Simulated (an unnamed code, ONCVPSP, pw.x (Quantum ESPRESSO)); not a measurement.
## From atom to crystal: ONCV potential for Cu

ONCVPSP 4.0.1.1 (patched build) input, shortened (lines: element, Z, core and valence counts, functional; n l f; lmax; l rc ep ncon nbas qcut; lloc lpopt rc5 dvloc0; l nproj debl; icmod fcfact rcfact), PBE, scalar-relativistic:

```
  Cu 29.00    3    4        4      upf
    1    0    2.00
    2    0    2.00
    2    1    6.00
    3    0    2.00
    3    1    6.00
    3    2   10.00
    4    0    1.00
    2
    0    1.30    0.00    4    7    9.40
    1    1.05    0.00    3    6   13.80
    2    1.40    0.00    4    9   11.80
    4    5    0.80    0.00
    0    2    0.70
    1    3    0.90
    2    3    2.70
    0    0.00    0.00
```

In the p channel the program set the typed energies aside and used -2.651, 0.250, 1.150 Ha.

Atomic tests: cutoffs needed: 54 Ha and 60 Ha (the cutoffs (Ha) at which the residual kinetic energy of the hardest occupied pseudo-wave falls to 1 and 0.1 mHa per electron); ghost test: no bound ghost flagged; no localised positive-energy state flagged; configuration tests: 1 of 4 tests not solved or not reliable.

Crystal test: bcc Cu in pw.x 7.5, no spin, 16³ k-points, Fermi–Dirac smearing 0.01 Ry, cutoffs 140/560 Ry. The reference is all-electron LAPW (unnamed code) with the same functional, mesh and smearing; V0 and B0 come from Birch–Murnaghan fits to the pressures at five volumes. Errors are pseudo minus all-electron; Δ is the rms difference of the E(V) curves that follow from these fits, minima aligned, over ±6 % about the mean V0. Mesh and smearing are coarse, so the numbers serve the comparison and aren't converged zero-temperature values; the lattice is a test structure that the element need not adopt.

All-electron: a0 = 2.885 Å (V0 = 12.01 Å³/atom), B0 = 138.4 GPa.

Problem. How far does the potential miss the all-electron equation of state?

Solution. mean pressure error (GPa): -3.55; a0 (Å): 2.866; a0 error (%): -0.66; B0 error (%): +42.7; Δ (meV/atom): 8.7. This is a poor potential for the solid. Atomic configuration tests: 1 of 4 tests not solved or not reliable.

| V (Å³/atom) | P all-electron (GPa) | P pseudo (GPa) |
| --- | --- | --- |
| 11.418 | 7.97 | 6.58 |
| 11.719 | 3.63 | 0.95 |
| 12.019 | -0.10 | -3.87 |
| 12.319 | -3.30 | -7.90 |
| 12.620 | -6.04 | -11.34 |

Problem. At the middle volume, how do free energy and pressure move when the wave cutoff is lowered (ecutrho kept at four times it)?

Solution.

```csv
cutoff (Ry),shift of F (meV/atom),shift of P (GPa)
63,+36029.5,-1691.89
84,+4928.5,-397.99
112,+113.6,-19.49
```

The run at the middle volume (145 k-points, 9 iterations) took about 74 s on one core of a shared host (Neoverse-V1, 32 threads, 247 GiB, load 10).
